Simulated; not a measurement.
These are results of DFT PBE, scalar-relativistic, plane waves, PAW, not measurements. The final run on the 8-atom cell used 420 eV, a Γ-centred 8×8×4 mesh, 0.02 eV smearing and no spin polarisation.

The zero of energy is the elements' standard structures at the same level (N₂ as a molecule); no fitted shifts are applied.

Problem. Suggest a trial structure for a tetragonal semiconductor made of Al, In and N, with a gap near 1.9 eV, a formation energy near −0.93 eV/atom and about 12 Å³ per atom, in a cell of 8 atoms.

Solution. Al₃InN₄, space group P-4m2 (No. 115). Al on a site of symmetry 2mm has 4 N at 1.91–1.93 Å; Al on a site of symmetry -4m2 has 4 N at 1.93 Å; In is surrounded by 4 N at 2.15 Å; N on its first site has 2 Al at 1.91 Å and 2 In at 2.15 Å; 1 more site not described.

Space group P-4m2 (No. 115). a = 3.221 Å, b = 3.221 Å, c = 9.139 Å, α = 90.00°, β = 90.00°, γ = 90.00°
```csv
atom,site,symmetry,x,y,z
Al,2e,2mm.,0.0000,0.0000,0.7315
Al,1c,-4m2,0.5000,0.5000,0.5000
In,1b,-4m2,0.5000,0.5000,0.0000
N,2g,2mm.,0.5000,0.0000,0.8446
N,2g,2mm.,0.5000,0.0000,0.3843
```

| Quantity | Value |
| --- | --- |
| Volume per atom | 11.85 Å³ |
| Density | 4.41 g/cm³ |
| Energy over the elements | −0.929 eV/atom |
| Gap on the 8×8×4 mesh of the 8-atom cell | 1.94 eV |

It was reached by relaxing an invented guess, and it needn't be the stable form of this composition. Other answers may fit too; this one was computed.

Kohn–Sham gaps at this level usually fall short of measured ones. Symmetry constrained the relaxation, so the result can be a saddle point.

Wall-clock times with 8 atoms in the input, where recorded: PBE single point, 8.9 s; PBE cell relaxation (2 runs), 65 to 91 s each. They ran on one thread of Arm Neoverse N1. Launch command: `dft run input.yaml --threads 1 --pin off --max-ram 2560MiB --backend cpu --events-out ev --progress --plain --runs-dir out`. The times give a sense of scale, and aren't a controlled comparison. The hosts were shared, so the times are rough. The program was a development build.
